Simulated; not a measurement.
SrIr₂: reading a single point

```yaml
crystal:
  lattice:
    - [0.00000, 3.91410, 3.91410]
    - [3.91410, 0.00000, 3.91410]
    - [3.91410, 3.91410, 0.00000]
  atoms:
    - { symbol: Ir, position: [0.62500, 0.62500, 0.62500] }
    - { symbol: Ir, position: [0.12500, 0.62500, 0.62500] }
    - { symbol: Ir, position: [0.62500, 0.62500, 0.12500] }
    - { symbol: Ir, position: [0.62500, 0.12500, 0.62500] }
    - { symbol: Sr, position: [0.00000, 0.00000, 0.00000] }
    - { symbol: Sr, position: [0.25000, 0.25000, 0.25000] }
```

Level: PBE, no spin polarisation; 420 eV; 8×8×8 Γ-centred mesh; fermi-dirac occupations (width 0.1151 eV); the program, fixed geometry.

**At the Fermi level.** It is a metal, with about 6 states/eV a cell as the mean within 0.25 eV of the Fermi level, mostly Ir d (93 %).
**Charges.** Bader charges in e: Sr +1.29, Ir -0.65. In the mean Sr gives up most and Ir takes most.
**Formation energy.** -0.25 eV an atom against the elements' usual phases (free molecules for gases, crystals otherwise, with no correction for O₂ or N₂), so it is bound against them; other compounds may still compete. Relaxing would lower it.
**Forces.** The forces vanish by the symmetry of the sites.

Origin: a known structure type with other elements, at an estimated volume, so it need not be a known compound. Caveats: many states at the Fermi level without spin polarisation, so a magnetic state may lie lower.

Run time: the run behind this (6 atoms in its input) took 37 s on one thread (processor not recorded). The program was a development build.
